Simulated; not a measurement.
The computed numbers are results of PBE, scalar-relativistic (collinear spin) in a plane-wave PAW code at 420 eV, 10×10×5 k-mesh, Gaussian smearing of 0.05 eV. The datasets are the program's generated set soft_2.

A crystal of composition XMn2Si2, relaxed at this level of theory, gives this pattern between 10° and 80°.

Cu Kα1 powder pattern (kinematic, no thermal factors).
```csv
2θ (°),relative intensity
17.01,15
23.90,80
31.75,17
34.23,71
34.41,20
36.23,100
45.52,36
47.52,1
48.93,5
49.32,26
52.05,22
52.67,1
58.17,32
58.28,17
62.82,20
66.34,12
67.08,5
69.05,2
69.36,20
71.61,4
72.12,2
72.53,4
75.42,4
76.81,7
76.91,8
78.00,22
```

Which lattice and cell does the pattern come from?

Tetragonal, space group I4/mmm (No. 139), a = 3.982 Å, b = 3.982 Å, c = 10.418 Å, α = 90.00°, β = 90.00°, γ = 90.00°. The line positions fix the lattice at most, not the space group, and lines under 1 % of the strongest aren't listed; this is the group of the computed cell.

A compound XMn2Si2 has these computed properties.

| Item | Value |
| --- | --- |
| Band gap | zero (metallic) |
| Density of states at the Fermi level | about 0.1 states/(eV·atom) |
| Magnetic state | antiferromagnetic |
| Site spin moments | Mn 1.76, -1.76; Si -0.05, 0.05 μB |
| Spin moment of the cell | 0.00 μB |
| f electrons (orthogonalised atomic orbitals) | X 0.57 |
| Formation energy from the elements (0 K, uncorrected) | -0.61 eV/atom |
| Bulk modulus (Birch–Murnaghan) | 145 GPa |
| Pressure derivative B0′ | 4.6 |

Sites: X on 2a, Mn on 4d, Si on 4e.

Which element is X?
A. Pa
B. Ra
C. Ac
D. Th

D. X is Th, so the compound is ThMn2Si2.

The start was a prototype's sites filled with these elements; the Crystallography Open Database holds the compound in this structure.

These numbers lack spin–orbit coupling. The run wasn't fully tested for a lower electronic state. Site moments are of spin, integrated over atomic spheres.

Timing: 6 of the runs behind this (inputs of 10 atoms) took 1.9 to 4.1 min of wall time each (median 2.3 min), on 4 threads of Arm Neoverse V2. Launch command: `dft run input.yaml --threads 4 --pin off --max-ram 8192MiB --backend cpu --events-out ev --progress --plain --runs-dir out`. The hosts were shared, so the times are rough. The program was a development build.
